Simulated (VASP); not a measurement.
# Si12Ni2H (an interface model) in VASP: relaxation of the atoms with PBE+D3(BJ)

Aim: the relaxation of the atoms of Si12Ni2H (an interface model) with PBE+D3(BJ).

Program: VASP 6.6.1. These are calculated values, not measurements. Logs are shortened: lines on timing, memory, paths and dates and some standing lists are left out, and cuts for length are marked.

### Step 1. Starting point

The cell holds a interface, 15 atoms: a = 3.832 Å, b = 3.832 Å, c = 30.479 Å, α = 90.00°, β = 90.00°, γ = 120.00°.

The cell was built by a generator and needn't be a form met in nature.

### Step 2. Relaxation of the atoms, PBE+D3(BJ)

Input file INCAR:

```
SYSTEM = Si12Ni2H
PREC     = Accurate       ! precision mode
ENCUT    = 520            ! plane-wave cutoff, eV
EDIFF    = 1E-6           ! SCF threshold, eV
ISMEAR   = 1              ! smearing method
SIGMA    = 0.1            ! smearing width, eV
LREAL    = .False.        ! projectors in reciprocal space
LASPH    = .True.         ! aspherical terms in the spheres
NELM     = 120            ! most SCF steps
ALGO     = Normal         ! electronic algorithm
ISIF     = 2              ! what is computed and relaxed
LWAVE    = .False.        ! write WAVECAR
LCHARG   = .False.        ! write CHGCAR
LDIPOL   = .True.       
IDIPOL   = 3            
DIPOL    = 0.5 0.5 0.524
GGA      = PE             ! functional
IVDW     = 12             ! dispersion correction
IBRION   = 2              ! ionic algorithm
NSW      = 90             ! ionic steps
EDIFFG   = -0.02          ! ionic threshold
KPAR     = 4
```

Input file KPOINTS:

```
Automatic mesh
0
Gamma
  10 10 1
  0 0 0
```

Input file POSCAR:

```
Si12Ni2H
1.0
    3.8324339100      0.0000000000      0.0000000000
   -1.9162169100      3.3189851700      0.0000000000
    0.0000000000      0.0000000000     30.4785902100
Si Ni H
12 2 1
Direct
    0.0000000000      0.0000000000      0.2460743700
    0.6666670000      0.3333330000      0.2717414400
    0.6666670000      0.3333330000      0.3487426300
    0.3333330000      0.6666670000      0.3744096900
    0.3333330000      0.6666670000      0.4514108800
    0.0000000000      0.0000000000      0.4770779500
    0.0000000000      0.0000000000      0.5540758700
    0.6666670000      0.3333330000      0.5797429300
    0.6666670000      0.3333330000      0.6519247500
    0.0000000000      1.0000000000      0.7023321800
    0.3333340000      0.6666660000      0.7527363400
    0.6666670000      0.3333330000      0.8031405000
    0.3333340000      0.6666660000      0.6771268300
    0.0000000000      1.0000000000      0.7779351500
    0.0000000000      0.0000000000      0.1968595000
```

Potentials or basis: VASP PAW PBE potentials, release 64 (Si, Ni, H).

Command:

```
$ cat potpaw_PBE.64/Si/POTCAR potpaw_PBE.64/Ni/POTCAR potpaw_PBE.64/H/POTCAR > POTCAR
$ mpirun -np 4 vasp_std > vasp.out
```

OUTCAR:

```text
SYSTEM = Si12Ni2H
   PREC = Accurate
   ENCUT = 520
   EDIFF = 1E-6
   ISMEAR = 1
   LREAL = .False.
   LASPH = .True.
   NELM = 120
   ISIF = 2
   GGA = PE
   IVDW = 12
   IBRION = 2
   NSW = 90
   EDIFFG = -0.02
 IVDW          = 12

 ion  position               nearest neighbor table
   1  0.000  0.000  0.246-  15 1.50   2 2.35   2 2.35   2 2.35
   2  0.667  0.333  0.272-   1 2.35   1 2.35   1 2.35   3 2.35
   3  0.667  0.333  0.349-   4 2.35   4 2.35   4 2.35   2 2.35
   4  0.333  0.667  0.374-   3 2.35   3 2.35   3 2.35   5 2.35
   5  0.333  0.667  0.451-   6 2.35   6 2.35   6 2.35   4 2.35
   6  0.000  0.000  0.477-   7 2.35   5 2.35   5 2.35   5 2.35
   7  0.000  0.000  0.554-   6 2.35   8 2.35   8 2.35   8 2.35
   8  0.667  0.333  0.580-   9 2.20   7 2.35   7 2.35   7 2.35
   9  0.667  0.333  0.652-   8 2.20  13 2.34  13 2.34  13 2.34  10 2.69  10 2.69  10 2.69
  10  0.000  0.000  0.702-  14 2.30  13 2.34  13 2.34  13 2.34  11 2.69  11 2.69  11 2.69   9 2.69
                             9 2.69   9 2.69
  11  0.333  0.667  0.753-  13 2.30  14 2.34  14 2.34  14 2.34  12 2.69  10 2.69  10 2.69  12 2.69
                            12 2.69  10 2.69
  12  0.667  0.333  0.803-  14 2.34  14 2.34  14 2.34  11 2.69  11 2.69  11 2.69
  13  0.333  0.667  0.677-  11 2.30   9 2.34   9 2.34   9 2.34  10 2.34  10 2.34  10 2.34
  14  0.000  0.000  0.778-  10 2.30  11 2.34  11 2.34  11 2.34  12 2.34  12 2.34  12 2.34
  15  0.000  0.000  0.197-   1 1.50

  LATTYP: Found a hexagonal cell.
 ALAT       =     3.8324339100
 C/A-ratio  =     7.9528025599

  Lattice vectors:

 A1 = (   3.8324339100,   0.0000000000,   0.0000000000)
 A2 = (  -1.9162169100,   3.3189851700,   0.0000000000)
 A3 = (   0.0000000000,   0.0000000000,  30.4785902100)

Analysis of symmetry for initial positions (statically):
=====================================================================
 Subroutine PRICEL returns:
 Original cell was already a primitive cell.

 Routine SETGRP: Setting up the symmetry group for a
 hexagonal supercell.

 Subroutine GETGRP returns: Found  6 space group operations
 (whereof  6 operations were pure point group operations)
 out of a pool of 24 trial point group operations.

The static configuration has the point symmetry C_3v.

Analysis of symmetry for dynamics (positions and initial velocities):
=====================================================================
 Subroutine PRICEL returns:
 Original cell was already a primitive cell.

 Routine SETGRP: Setting up the symmetry group for a
 hexagonal supercell.

 Subroutine GETGRP returns: Found  6 space group operations
 (whereof  6 operations were pure point group operations)
 out of a pool of 24 trial point group operations.

The dynamic configuration has the point symmetry C_3v.

 Subroutine INISYM returns: Found  6 space group operations
 (whereof  6 operations are pure point group operations),
 and found     1 'primitive' translations

----------------------------------------------------------------------------------------

                                     Primitive cell

  volume of cell :     387.6813

  direct lattice vectors                    reciprocal lattice vectors
     3.832433910  0.000000000  0.000000000     0.260930788  0.150648455  0.000000000
    -1.916216910  3.318985170  0.000000000     0.000000000  0.301296917  0.000000000
     0.000000000  0.000000000 30.478590210     0.000000000  0.000000000  0.032809917

  length of vectors
     3.832433910  3.832433927 30.478590210     0.301296919  0.301296917  0.032809917

  position of ions in fractional coordinates (direct lattice)
     0.000000000  0.000000000  0.246074370
     0.666667000  0.333333000  0.271741440
     0.666667000  0.333333000  0.348742630
     0.333333000  0.666667000  0.374409690
     0.333333000  0.666667000  0.451410880
     0.000000000  0.000000000  0.477077950
     0.000000000  0.000000000  0.554075870
     0.666667000  0.333333000  0.579742930
     0.666667000  0.333333000  0.651924750
     0.000000000  0.000000000  0.702332180
     0.333334000  0.666666000  0.752736340
     0.666667000  0.333333000  0.803140500
     0.333334000  0.666666000  0.677126830
     0.000000000  0.000000000  0.777935150
     0.000000000  0.000000000  0.196859500

  ion indices of the primitive-cell ions
   primitive index   ion index
                 1           1
[... 62 lines left out ...]
   ions per type =              12   2   1
   NGX,Y,Z   is equivalent  to a cutoff of  13.01, 13.01, 13.09 a.u.
   NGXF,Y,Z  is equivalent  to a cutoff of  26.03, 26.03, 26.18 a.u.
 SYSTEM =  Si12Ni2H
   PREC   = accura    normal or accurate (medium, high low for compatibility)
   ISTART =      0    job   : 0-new  1-cont  2-samecut
   ICHARG =      2    charge: 1-file 2-atom 10-const
   ISPIN  =      1    spin polarized calculation?
   LNONCOLLINEAR =      F non collinear calculations
   LSORBIT =      F    spin-orbit coupling
   LASPH  =      T    aspherical Exc in radial PAW
   ENCUT  =  520.0 eV  38.22 Ry    6.18 a.u.   7.13  7.13 56.67*2*pi/ulx,y,z
   NELM   =    120;   NELMIN=  2; NELMDL= -5     # of ELM steps
   EDIFF  = 0.1E-05   stopping-criterion for ELM
   LREAL  =      F    real-space projection
   EDIFFG = -.2E-01   stopping-criterion for IOM
   NSW    =     90    number of steps for IOM
   IBRION =      2    ionic relax: 0-MD 1-quasi-New 2-CG
   NFREE  =      1    steps in history (QN), initial steepest desc. (CG)
   ISIF   =      2    stress and relaxation
   ISYM   =      2    0-nonsym 1-usesym 2-fastsym
   POTIM  = 0.5000    time-step for ionic-motion
   TEBEG  =    0.0;   TEEND  =   0.0 temperature during run
   PSTRESS=    0.0 pullay stress
   NELECT =      69.0000    total number of electrons
   NUPDOWN=      -1.0000    fix difference up-down
   EMIN   =  10.00;   EMAX   =-10.00  energy-range for DOS
   EFERMI =   0.00;   METHOD = LEGACY
   ISMEAR =     1;   SIGMA  =   0.10  broadening in eV -4-tet -1-fermi 0-gaus
   EFERMI_NEDOS =   21; number of points for ismear=-14 and -15
   IALGO  =     38    algorithm
   IMIX   =      4    mixing-type and parameters
     AMIX     =   0.40;   BMIX     =  1.00
     AMIX_MAG =   1.60;   BMIX_MAG =  1.00
  volume/ion in A,a.u.               =      25.85       174.41
  Fermi-wavevector in a.u.,A,eV,Ry     =   0.920873  1.740197 11.537828  0.848006
  Thomas-Fermi vector in A             =   2.046226
   LORBIT       =      0    0 simple, 1 ext, 2 COOP (PROOUT), +10 PAW based schemes
   GGA     = PE    functional components
   LHFCALC =     F    Hartree Fock is set to
   AEXX    =    0.0000 exact exchange contribution
   IVDW    =    12    specifies the selected vdW correction
   LEPSILON=     F    determine dielectric tensor
   LRPA    =     F    only Hartree local field effects (RPA)
 conjugate gradient relaxation of ions
 non-spin polarized calculation
 Methfessel and Paxton  Order N= 1 SIGMA  =   0.10
  energy-cutoff  :      520.00
  volume of cell :      387.68
 maximum number of plane-waves:     10485
 NGX is ok and might be reduce to    30
   NGX = 15   NGY = 15   NGZ =113

 dipolmoment           0.000000      0.000000     -0.613944 electrons x Angstroem

--------------------------------------- Ionic step        1  -------------------------------------------

 number of electron      68.9999987 magnetization

 Free energy of the ion-electron system (eV)
  ---------------------------------------------------
  ext. energy  EPLUGINS =         0.00000000
  ---------------------------------------------------
  free energy    TOTEN  =       -80.02398999 eV

  energy without entropy =      -80.01774617  energy(sigma->0) =      -80.02190872

------------------------ aborting loop because EDIFF is reached ----------------------------------------

 Edisp (eV)   -4.49152

 E8    (eV) :    -1.8985
[... 46 lines left out ...]
 number of electron      68.9999979 magnetization

------------------------ aborting loop because EDIFF is reached ----------------------------------------

 vacuum level on the upper side and lower side of the slab       (xc-potential included)        -0.004        -0.180

 Edisp (eV)   -4.49143

 E8    (eV) :    -1.8985

  FORCE on cell =-STRESS in cart. coord.  units (eV):
  Direction    XX          YY          ZZ          XY          YZ          ZX
  --------------------------------------------------------------------------------------
  -------------------------------------------------------------------------------------
  Total      -2.39765    -2.39765    -0.81944    -0.00000     0.00000    -0.00000
  in kB      -9.90881    -9.90881    -3.38650    -0.00000     0.00000    -0.00000
  external pressure =       -7.73 kB  Pullay stress =        0.00 kB
[... 83 lines left out ...]
  FREE ENERGIE OF THE ION-ELECTRON SYSTEM (eV)
  ---------------------------------------------------
  free  energy   TOTEN  =       -84.6489690505 eV

  energy  without entropy=      -84.6455935952  energy(sigma->0) =      -84.64784390

[... ionic steps 4 to 9 ...]

--------------------------------------- Ionic step       10  -------------------------------------------

 number of electron      68.9999986 magnetization

------------------------ aborting loop because EDIFF is reached ----------------------------------------
[... 101 lines left out ...]
--------------------------------------- Ionic step       12  -------------------------------------------

 number of electron      68.9999986 magnetization

 dipolmoment           0.000000      0.000000      0.028475 electrons x Angstroem

 Free energy of the ion-electron system (eV)
  ---------------------------------------------------
  ext. energy  EPLUGINS =         0.00000000
  ---------------------------------------------------
  free energy    TOTEN  =       -80.19900459 eV

  energy without entropy =      -80.19786140  energy(sigma->0) =      -80.19862352

 E-fermi :   2.8536     XC(G=0):  -6.8826

 val. band max:        2.8000873033   @ k =   0.1000   0.1000   0.0000
 cond. band min:       2.8865820269   @ k =   0.2000   0.1000   0.0000
 fundamental gap:      0.0864947236
 Fermi energy:         2.8536469080

 k-point     1 :       0.0000    0.0000    0.0000
  band No.  band energies     occupation
      1     -10.0486      2.00000
      2      -9.3233      2.00000
      3      -8.9335      2.00000
      4      -8.4622      2.00000
      5      -8.0236      2.00000
      6      -7.4527      2.00000
[... 619 lines left out ...]
     41       5.5863      0.00000
     42       5.9254      0.00000

------------------------ aborting loop because EDIFF is reached ----------------------------------------

 vacuum level on the upper side and lower side of the slab       (xc-potential included)         0.187        -0.211

 Edisp (eV)   -4.49797

 E8    (eV) :    -1.9019

  FORCE on cell =-STRESS in cart. coord.  units (eV):
  Direction    XX          YY          ZZ          XY          YZ          ZX
  --------------------------------------------------------------------------------------
  -------------------------------------------------------------------------------------
  Total      -1.53792    -1.53792     0.17145    -0.00000    -0.00000    -0.00000
  in kB      -6.35581    -6.35581     0.70855    -0.00000    -0.00000    -0.00000
  external pressure =       -4.00 kB  Pullay stress =        0.00 kB
[... 30 lines left out ...]
  FREE ENERGIE OF THE ION-ELECTRON SYSTEM (eV)
  ---------------------------------------------------
  free  energy   TOTEN  =       -84.6969767350 eV

  energy  without entropy=      -84.6958335408  energy(sigma->0) =      -84.69659567

 reached required accuracy - stopping structural energy minimisation

 vacuum level on the upper side and lower side of the slab         7.574         7.168
```

It took 14 min on 4 MPI ranks of Intel Xeon 6975P-C (Granite Rapids), shared host; peak memory 0.69 GiB.

Results:

```yaml
Free_energy: -84.6970 eV
Energy_gained_by_relaxing: 12.1 meV/atom
Ionic_steps: 12
Largest_force_after_relaxing: 0.017 eV/Å
Band_gap_on_the_k_mesh: none (metal or under the smearing width)
Dispersion_energy_per_atom: -0.300 eV
```

Forces in eV/Å, atoms in the order of the input:
```
Si   0.000  0.000 -0.006
Si   0.000  0.000 -0.014
Si   0.000  0.000 -0.013
Si   0.000  0.000  0.005
Si   0.000  0.000 -0.002
Si   0.000  0.000  0.007
Si   0.000  0.000  0.017
Si   0.000  0.000  0.010
Si   0.000  0.000  0.000
Si   0.000  0.000 -0.007
Si   0.000  0.000 -0.001
Si   0.000  0.000  0.004
Ni   0.000  0.000 -0.001
Ni   0.000  0.000 -0.001
H    0.000  0.000  0.000
```

Step by step:
```csv
step,energy change (eV),largest force (eV/Å),pressure (GPa)
1,0.0000,1.6774,-0.75
2,-0.1327,0.4724,-0.77
3,-0.1335,0.4775,-0.79
4,-0.1625,0.2737,-0.68
5,-0.1753,0.1905,-0.53
6,-0.1784,0.1731,-0.50
7,-0.1786,0.1044,-0.52
8,-0.1803,0.0648,-0.46
9,-0.1805,0.0713,-0.44
10,-0.1813,0.0239,-0.44
11,-0.1813,0.0258,-0.40
12,-0.1815,0.0174,-0.40
```

Final structure:
```yaml
crystal:
  lattice:
    - [3.83243, 0.00000, 0.00000]
    - [-1.91622, 3.31899, 0.00000]
    - [0.00000, 0.00000, 30.47859]
  atoms:
    - { symbol: Si, position: [0.00000, 0.00000, 0.24641] }
    - { symbol: Si, position: [0.66667, 0.33333, 0.27153] }
    - { symbol: Si, position: [0.66667, 0.33333, 0.34845] }
    - { symbol: Si, position: [0.33333, 0.66667, 0.37402] }
    - { symbol: Si, position: [0.33333, 0.66667, 0.45095] }
    - { symbol: Si, position: [0.00000, 0.00000, 0.47646] }
    - { symbol: Si, position: [0.00000, 0.00000, 0.55352] }
    - { symbol: Si, position: [0.66667, 0.33333, 0.57865] }
    - { symbol: Si, position: [0.66667, 0.33333, 0.65508] }
    - { symbol: Si, position: [0.00000, 0.00000, 0.70005] }
    - { symbol: Si, position: [0.33333, 0.66667, 0.75532] }
    - { symbol: Si, position: [0.66667, 0.33333, 0.80058] }
    - { symbol: Ni, position: [0.33333, 0.66667, 0.68004] }
    - { symbol: Ni, position: [0.00000, 0.00000, 0.77718] }
    - { symbol: H, position: [0.00000, 0.00000, 0.19709] }
```

Levels at points of the mesh, in eV from the Fermi level:
| k point | band 33 | band 34 | band 35 | band 36 | band 37 | band 38 |
| --- | --- | --- | --- | --- | --- | --- |
| (0.00, 0.00, 0.00) | 0.28 | 1.29 | 1.43 | 1.57 | 1.57 | 1.66 |
| (0.50, 0.00, 0.00) | -1.64 | -1.47 | -0.70 | 0.51 | 0.68 | 0.92 |

Spin polarisation is off, so any magnetic state and its effect on volume and gap are missing.
